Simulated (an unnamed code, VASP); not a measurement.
One calculation of InP, two programs

Contents of INCAR:

```
PREC     = Accurate       # precision mode
ENCUT    = 600            # plane-wave cutoff, eV
EDIFF    = 1E-6           # SCF threshold, eV
ISMEAR   = -1             # smearing method
SIGMA    = 0.1            # smearing width, eV
LREAL    = False          # projectors in reciprocal space
LASPH    = True           # aspherical terms in the spheres
NELM     = 60             # most SCF steps
ALGO     = Normal         # electronic algorithm
ISIF     = 3              # what is computed and relaxed
LWAVE    = False          # write WAVECAR
LCHARG   = False          # write CHGCAR
GGA      = PS             # functional
IBRION   = 2              # ionic algorithm
NSW      = 60             # ionic steps
EDIFFG   = -0.005         # ionic threshold
```

Contents of KPOINTS:

```
Automatic mesh
0
Gamma
  13 13 13
```

File POSCAR:

```
InP
1.0
    0.0000000000      2.5708039839      2.5708039839
    2.5708039839      0.0000000000      2.5708039839
    2.5708039839      2.5708039839      0.0000000000
In P
1 1
Direct
    0.0000000000      0.0000000000      0.0000000000
    0.5000000000      0.5000000000      0.5000000000
```

Input for the unnamed code:

```yaml
crystal:
  lattice:
    - [0.0, 2.5708039839, 2.5708039839]
    - [2.5708039839, 0.0, 2.5708039839]
    - [2.5708039839, 2.5708039839, 0.0]
  atoms:
    - { symbol: In, position: [0.0, 0.0, 0.0] }
    - { symbol: P, position: [0.5, 0.5, 0.5] }
kpoints:
  mp_grid: { grid: [13, 13, 13] }
scf:
  occupations: { method: fermi_dirac, width: 0.1 }
hamiltonian:
  xc: pbesol
  pseudopotentials: { kind: paw }
output:
  forces: true
  stress: true
  write_density: true
  write_potential: true
  elf: true
  volumetric_format: npy
relax:
  f_tol: 0.005
  max_steps: 40
  cell: {}
```

Alike in both runs: task relaxation of cell and atoms; functional PBEsol; k mesh 13 × 13 × 13; occupations fermi-dirac, width 0.1 eV; no spin polarisation.

```csv
,VASP,unnamed code
version,VASP 6.6.1,unnamed code
potentials or method,"VASP PAW PBE potentials, release 64 (In_d, P)","PAW with the unnamed code's default frozen-core files, scalar-relativistic"
plane-wave cutoff (eV),600,420
valence electrons in the cell,18,18
```

The unnamed code gave:

* relaxed volume (Å³/atom): 20.34
* relaxed cell length with the largest relative difference (Å): 3.861
* energy change over the relaxation (meV/atom): -205

Task: Which values does VASP return?

Result: Relaxed volume (Å³/atom): 20.35; relaxed cell length with the largest relative difference (Å): 3.861; energy change over the relaxation (meV/atom): -206.

Caveats: the volume moved by over 15 % (VASP); the PAW data sets were made with another functional, which shifts forces and pressure a little (VASP).

Run times:

|  | unnamed code | VASP |
| --- | --- | --- |
| wall time | 9.3 s | not given |
| run on | 1 thread | 1 core |
| processor | Intel Xeon 6975P-C (Granite Rapids) | Intel Xeon 6975P-C (Granite Rapids) |
| launch command | `dft run input.yaml --threads 1 --pin off --max-ram 2048MiB --backend cpu --events-out ev --progress --plain --runs-dir out` | `mpirun -np 1 vasp_std > vasp.out` |

Each time is that of a single run on a host shared with other jobs, which can slow it. The unnamed code's time covers its whole relaxation, of 8 steps. The unnamed code was a development build. These times show the scale of the cost.
